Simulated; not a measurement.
Theory: DFT PBE, scalar-relativistic, plane waves, PAW. Cutoff 420 eV, Γ-centred meshes of about 0.25 Å⁻¹ or finer for metals and 0.3 Å⁻¹ for insulators (2π included), Gaussian smearing. These runs have no spin polarisation.

All energies are static (0 K, no zero-point motion).

Compare these two cells of TiBrF3, each relaxed at this level.

1.

```yaml
crystal:
  lattice:
    - [-1.96413, 1.96413, 7.07143]
    - [1.96413, -1.96413, 7.07143]
    - [1.96413, 1.96413, -7.07143]
  atoms:
    - { symbol: Ti, position: [0.00450, 0.00450, 0.00000] }
    - { symbol: Br, position: [0.17399, 0.17399, 0.00000] }
    - { symbol: F, position: [0.87802, 0.87802, 0.00000] }
    - { symbol: F, position: [0.00174, 0.50174, 0.50000] }
    - { symbol: F, position: [0.50174, 0.00174, 0.50000] }
```

2.

```yaml
crystal:
  lattice:
    - [3.90659, 2.25547, 2.74309]
    - [-3.90659, 2.25547, 2.74309]
    - [0.00000, -4.51095, 2.74309]
  atoms:
    - { symbol: Ti, position: [0.00230, 0.00230, 0.00230] }
    - { symbol: Br, position: [0.71731, 0.71731, 0.71731] }
    - { symbol: F, position: [0.82776, 0.19582, 0.19582] }
    - { symbol: F, position: [0.19582, 0.19582, 0.82776] }
    - { symbol: F, position: [0.19582, 0.82776, 0.19582] }
```

Task: Which is lower in energy, and by how much?

Result: Cell 2 is lower, by 24 meV/atom. Cell 1 has space group I4mm (No. 107), 21.8 Å³/atom and a gap of 0.86 eV on its mesh; cell 2 has space group R3m (No. 160), 29.0 Å³/atom and a gap of 3.63 eV. Counting Br or F atoms around Ti (for each partner element, those within 1.25 times its shortest distance or 1.15 times the sum of covalent radii, where it is the nearest in units of that sum or under 1.3), cell 1 has Ti 6 and cell 2 has Ti 4. In cell 1, Ti has 1 F at 1.79 Å, 4 F at 1.96 Å and 1 Br at 2.40 Å; Br is surrounded by 1 Ti at 2.40 Å; F on a site of symmetry 4mm is surrounded by 1 Ti at 1.79 Å; 1 more site not described. In cell 2, Ti is surrounded by 3 F at 1.76 Å and 1 Br at 2.35 Å; around Br lies 1 Ti at 2.35 Å; F is surrounded by 1 Ti at 1.76 Å. Both come from trial cells of a structure search.

Weakly bound directions are ill-defined at this level, which has no dispersion term (I4mm, R3m), and this can change margins and order among such cells. Kohn–Sham gaps at this level usually fall short of measured ones. Trial moments fell under 0.15 μB along the way in I4mm and R3m; another start might hold them. With atoms moved at random, cell 2 came back. Cell 1 had no clear such test and can be a saddle point.

Timing: 4 of the runs behind this (PBE cell relaxation; inputs of 5 atoms) took 20 s to 7.5 min of wall time each, on one thread of Arm Neoverse V2. Launch command: `dft run input.yaml --threads 1 --pin off --max-ram 2560MiB --backend cpu --events-out ev --progress --plain --runs-dir out`. The hosts were shared, and the program was a development build.
